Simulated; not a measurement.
# Where the states of GeBr₂ lie

```cif
data_structure
_symmetry_space_group_name_H-M 'P-3m1'
_symmetry_Int_Tables_number 164
_cell_length_a 4.0708
_cell_length_b 4.0708
_cell_length_c 7.2819
_cell_angle_alpha 90.000
_cell_angle_beta 90.000
_cell_angle_gamma 120.000
_cell_volume 104.50
loop_
_atom_site_label
_atom_site_type_symbol
_atom_site_symmetry_multiplicity
_atom_site_Wyckoff_symbol
_atom_site_fract_x
_atom_site_fract_y
_atom_site_fract_z
_atom_site_occupancy
Ge1 Ge 1 a 0.00000 0.00000 0.00000 1
Br1 Br 2 d 0.33333 0.66667 0.22050 1
```

The runs use the primitive cell with vectors (4.071, 0.000, 0.000), (-2.035, 3.525, 0.000), (0.000, 0.000, 7.282) Å, to which the k mesh refers.

The structure is trigonal, space group P-3m1 (No. 164). The conventional cell has a = 4.071 Å, b = 4.071 Å, c = 7.282 Å, α = 90.00°, β = 90.00°, γ = 120.00°. Around Ge (site symmetry -3m) lie 6 Br at 2.85 Å. Br (site symmetry 3m) has 3 Ge at 2.85 Å as nearest neighbours.

The structure comes from a relaxation in the same program, started in the CdI2 type, and has space group P-3m1. Whether it is a known phase or the ground state wasn't checked.

Theory: DFT, PBE, all-electron LAPW, scalar-relativistic.

Numerical set-up: a Γ-centred 12×12×7 k mesh, Fermi–Dirac smearing of 0.05 eV, basis error target 0.5 meV/atom, no spin polarisation.

(1) Which of the resolved shells contributes most in the top eV of the valence band?

(2) Tabulate the density of states.

Results:

(1) Br 4p, with 77 % of all states there; Ge 4s follows with 22 %.

(2) States per eV and cell, averaged over 0.6 eV, from -7.6 to 6.6 eV, with energies (bin centres) from the valence-band top; empty bins are left out. The partial columns, the largest 4 alone, are projections on Löwdin-orthogonalised atomic shells (those that the program's projection atoms carry: the occupied ones and, for some elements, an empty d or f shell; other empty shells have no column), summed over atoms of an element. Weights on diffuse s and p shells depend on that basis and aren't pure angular character.
```csv
E (eV),total,Br 4p,Ge 4p,Ge 4s,Br 4s
-7.4,1.36,0.31,0.00,1.02,0.02
-6.8,1.97,0.44,0.00,1.38,0.14
-3.8,0.99,0.66,0.31,0.00,0.01
-3.2,2.34,1.65,0.64,0.01,0.03
-2.6,3.91,2.98,0.86,0.02,0.04
-2.0,2.38,1.98,0.36,0.01,0.01
-1.4,7.04,6.86,0.12,0.01,0.01
-0.8,0.35,0.26,0.00,0.08,0.00
-0.2,2.99,2.29,0.02,0.65,0.00
2.2,0.05,0.00,0.04,0.00,0.00
2.8,0.57,0.07,0.45,0.00,0.04
3.4,2.66,0.52,1.95,0.00,0.11
4.0,4.56,1.14,3.15,0.00,0.09
4.6,2.16,0.65,1.32,0.00,0.02
6.4,0.42,0.00,0.00,0.00,0.00
```

The run behind this (3 atoms in its input) took 1.8 min of wall time on one thread (processor not recorded). Launch command: `dft run input.yaml --threads 1 --pin off --max-ram 3072MiB --backend cpu --events-out ev --progress --plain --runs-dir out`. The program was a development build.
